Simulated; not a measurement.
**Structure relaxation of YCuAs2**

Level of theory: DFT PBE, scalar-relativistic, plane waves, PAW. Cutoff 420 eV, Γ-centred k mesh, Gaussian smearing, no spin polarisation in the final step.

YCuAs2 was placed on the sites of a reported K2AgP cell (Cmcm, No. 63), with Y in place of Ag, Cu in place of P, As in place of K, at a guessed volume.

```yaml
crystal:
  lattice:
    - [4.29799, -3.36989, 0.00000]
    - [4.29799, 3.36989, 0.00000]
    - [0.00000, 0.00000, 5.22434]
  atoms:
    - { symbol: Y, position: [0.50000, 0.50000, 0.00000] }
    - { symbol: Y, position: [0.50000, 0.50000, 0.50000] }
    - { symbol: Cu, position: [0.75206, 0.24794, 0.25000] }
    - { symbol: Cu, position: [0.24794, 0.75206, 0.75000] }
    - { symbol: As, position: [0.96835, 0.69043, 0.25000] }
    - { symbol: As, position: [0.03165, 0.30957, 0.75000] }
    - { symbol: As, position: [0.69043, 0.96835, 0.75000] }
    - { symbol: As, position: [0.30957, 0.03165, 0.25000] }
```

Steps on the 4×4×4 mesh (8 atoms). 12 of 27 steps are shown, and the free energy counts from the last. Trial steps that were taken back and renewals of the plane-wave basis can be among the rows.

```
step  ΔF (meV/atom) V (Å³/atom) P (GPa) largest force component (eV/Å)
   1         1377.8        18.92    15.98                           9.371
   3          596.8        19.24     4.08                           2.620
   6          193.3        19.48     2.11                           0.595
   8          126.1        20.10    -0.44                           0.322
  10          121.5        20.03     0.50                           0.041
  13           91.1        20.04     1.95                           0.010
  15           65.7        20.91     0.17                           0.081
  18           36.4        21.54    -0.33                           0.175
  20           11.2        21.30    -0.26                           0.202
  22            8.5        21.05     0.77                           0.086
  25            0.2        21.41     0.10                           0.018
  27            0.0        21.46     0.05                           0.002
```

Steps on the 8×8×6 mesh (8 atoms). 6 of 9 steps are shown, and the free energy counts from the last.

| step | ΔF (meV/atom) | V (Å³/atom) | P (GPa) | largest force component (eV/Å) |
| --- | --- | --- | --- | --- |
| 1 | 2.1 | 21.46 | -0.15 | 0.040 |
| 2 | 1.7 | 21.42 | -0.06 | 0.068 |
| 3 | 1.1 | 21.39 | 0.00 | 0.088 |
| 4 | 0.5 | 21.33 | 0.08 | 0.080 |
| 5 | 0.0 | 21.35 | -0.07 | 0.026 |
| 9 | 0.0 | 21.33 | 0.00 | 0.000 |

A final relaxation ran on a 8×8×6 mesh. The relaxed crystal, Cmmm (No. 65):

```
Y Cu As
1.0
     2.88175   -3.82856    0.00000
     2.88175    3.82856    0.00000
     0.00000    0.00000    3.86719
Y Cu As
1 1 2
Cartesian
  2.8817 0.0000 0.0000
  0.0000 0.0000 1.9336
  1.4409 -1.9143 1.9336
  1.4409 1.9143 1.9336
```

```yaml
Volume_per_atom: 21.33 Å³
Density: 5.88 g/cm³
Energy_over_the_elements: -0.52 eV/atom
Gap_on_the_8×8×6_mesh: 0 eV (a metal)
```

The zero of energy is the elements' standard structures at the same level; no fitted shifts are applied.

The final run used a 8×8×6 mesh on its 8-atom cell and 0.10 eV smearing. The k mesh leaves about 4 meV/atom of noise in metals.

A structure relaxed within its symmetry needn't be a true minimum.

Cost: 3 runs of about 22 core-minutes in all, on Arm Neoverse V1 (shared hosts).